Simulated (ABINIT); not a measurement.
TiSe2:

```
Ti Se
1.0
     3.68540    0.00000    0.00000
     0.00000    3.68540    0.00000
     0.00000    0.00000    4.89586
Ti Se
1 2
Direct
  0.00000 0.00000 0.00000
  0.00000 0.00000 0.50000
  0.50000 0.50000 0.00000
```

The cell was built by a generator and needn't be a form met in nature.

Base run:

```yaml
Program: ABINIT 10.8.3 (patched build)
Functional: PBEsol
Potentials_or_basis: JTH PAW PBE v2.0
Cutoff: 490 eV
k_mesh: 7 × 7 × 6
Occupations: fermi-dirac, width 0.05 eV
Spin: no spin polarisation
```

Its results: band gap on the k mesh none (metal or under the smearing width); pressure -3.5 GPa.

The run is repeated on the same cell with these changes: functional from PBEsol to BLYP. What comes out?

Band gap on the k mesh none (metal or under the smearing width); pressure 4.6 GPa.

BLYP binds less tightly than PBEsol, so the same cell stands under more pressure.

Caveats: the PAW data sets were made with another functional, which shifts forces and pressure a little.

Wall-clock times with 3 atoms in the input: BLYP band structure, 47 s; PBEsol band structure, 48 s. They ran on one thread of Intel Xeon 6975P-C (Granite Rapids). The times give a sense of scale, and aren't a controlled comparison. The hosts were shared with other jobs, which can slow a run.
